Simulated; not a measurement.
Property card for Si3C

The calculation used DFT PBE, scalar-relativistic, plane waves, PAW.

Settings: cutoff 420 eV, Γ-centred mesh 12×12×4 on the computed 8-atom cell, Gaussian smearing of 0.10 eV; no spin polarisation.

The structure is relaxed at this level of theory with its symmetry kept, and needn't be the ground state of this composition.

```
CELL_PARAMETERS angstrom
3.81192 0.00000 0.00000
-1.90596 3.30122 0.00000
0.00000 0.00000 9.14605
ATOMIC_POSITIONS crystal
Si 0.66667 0.33333 0.54433
Si 0.33333 0.66667 0.45567
Si 0.66667 0.33333 0.95567
Si 0.33333 0.66667 0.04433
Si 0.00000 0.00000 0.75000
Si 0.00000 0.00000 0.25000
C 0.66667 0.33333 0.75000
C 0.33333 0.66667 0.25000
```

```json
{
  "Space group": "P6_3/mmc (No. 194)",
  "Volume per atom": "14.39 Å³",
  "Formation energy from the elements' standard states (uncorrected)": "+0.741 eV/atom",
  "Kohn–Sham band gap": "none (metal)",
  "Density of states at the Fermi level": "2.7 states/eV per cell",
  "Orbital (Löwdin) character within 0.5 eV of the Fermi level": "Si 3p 53 %, C 2p 18 %, Si 3s 17 %, unprojected 7 %",
  "Bader charge by site (e)": "Si (4 in the cell) 0.67, Si (2 in the cell) 0.90, C (2 in the cell) -2.24"
}
```

Another cell of Si3C relaxed alike, in Pmmn, lies 0.56 eV/atom lower, so this cell isn't the stable form at this level.

The cell was found from a structure generator's guess, not taken from experiment. Löwdin shares on free-atom orbitals overweight diffuse shells.

Wall time of the runs with 8 atoms in the input, where recorded: PBE cell relaxation (2 runs), 62 to 85 s each; PBE single point, 2.2 min. They ran on one thread of Arm Neoverse V2. Launch command: `dft run input.yaml --threads 1 --pin off --max-ram 2560MiB --backend cpu --events-out ev --progress --plain --runs-dir out`. Each time covers all that its run computed. The hosts were shared, so the times are rough. The program was a development build.
